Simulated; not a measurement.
The calculation used an electronic-structure code, DFT PBE, scalar-relativistic, plane waves, PAW. All cells share a 420 eV cutoff and Γ-centred k meshes spaced at most about 0.3 Å⁻¹ (about 0.25 or finer for metals, 2π included). Collinear spin in cells that started with moments and kept them past the coarse steps, no spin elsewhere.

All energies are static (0 K, no zero-point motion).

Two relaxed structures of Li₄TaO:

A. (no spin)

```
Li Ta O
1.0
     1.47642   -5.62797    0.00000
     1.47642    5.62797    0.00000
     0.00000    0.00000    4.44954
Li Ta O
4 1 1
Direct
  0.37233 0.62767 0.00000
  0.62767 0.37233 0.00000
  0.50000 0.00000 0.50000
  0.00000 0.50000 0.50000
  0.50000 0.50000 0.50000
  0.00000 0.00000 0.00000
```

B. (site moments Ta 1.0 μB)

```
Li Ta O
1.0
     4.55150    0.00000    0.00000
    -2.27575    3.94172    0.00000
     0.00000    0.00000    5.12395
Li Ta O
4 1 1
Direct
  0.33333 0.66667 0.00000
  0.66647 0.83324 0.50000
  0.16676 0.83324 0.50000
  0.16676 0.33353 0.50000
  0.00000 0.00000 0.00000
  0.66667 0.33333 0.00000
```

Question: Which is lower in energy, and by how much?

Answer: A is lower, by 0.34 eV/atom. A has space group Cmmm (No. 65), 12.3 Å³/atom and no gap on its mesh; B has space group P-6m2 (No. 187), 15.3 Å³/atom and no gap. The shortest distance is 1.48 Å (Li–Li) in A and 2.27 Å (Li–Li) in B. Their magnetic states differ too. The denser one is the lower, and pressure would at first widen the difference. Even the lower one lies +0.37 eV/atom against the reference forms of the elements (uncorrected), so neither is stable at this level. In A, Li on a site of symmetry m2m is surrounded by 2 O at 2.06 Å, 2 Ta at 2.65 Å, 7 Li at 2.72–2.95 Å and 2 Li at 3.12 Å; Ta is surrounded by 4 Li at 2.65 Å, 4 O at 2.67 Å, 4 Li at 2.91 Å and 2 Ta at 2.95 Å; O has 4 Li at 2.06 Å and 4 Ta at 2.67 Å; 1 more site not described. In B, Li on a site of symmetry -6m2 has 3 Ta at 2.63 Å, 3 O at 2.63 Å and 6 Li at 2.88 Å; Ta is surrounded by 3 Li at 2.63 Å, 3 O at 2.63 Å and 6 Li at 2.88 Å; O is surrounded by 3 Li at 2.63 Å and 3 Ta at 2.63 Å; 1 more site not described. Both come from invented guesses. A third cell relaxed alike, in P4/mmm, lies 0.76 eV/atom below the lower of the two.

Spin–orbit coupling, which can matter for Ta, is left out. A magnetic state wasn't ruled out in cells without spin, among them Cmmm. Another magnetic order may lie lower. Cells relaxed within their symmetry can be saddle points.

The preference for A probably comes from oxygen bonding. Its Li–O contacts of 2.06 Å are normal for an ionic oxide, whereas in B oxygen's nearest Li and Ta neighbours all lie at 2.63 Å, too far for strong bonding to either metal. Ta gains little from oxygen in either cell, since the 2.67 Å contacts in A are also weak.

A is nevertheless badly strained. Its Li–Li separation of 1.48 Å is far shorter than in lithium metal or even the Li dimer, and implies strong repulsion between the ion cores. These Li atoms sit on positions fixed by symmetry, so they can move apart only if the whole axis lengthens, which would also stretch the Ta–Ta contacts. A's lower energy therefore doesn't make it a plausible structure for this composition.

The P4/mmm cell is low enough to fall below the elements, but that doesn't establish stability against separation into Li₂O, a very strongly bound oxide, and the two metals.

Cost: 3 of the runs behind this (PBE cell relaxation; inputs of 6 atoms) took 60 s to 3.3 min of wall time each, on one thread of Intel Xeon Platinum 8259CL (Skylake/Cascade Lake). Launch command: `dft run input.yaml --threads 1 --pin off --max-ram 2560MiB --backend cpu --events-out ev --progress --plain --runs-dir out`. The hosts were shared, and the program was a development build.
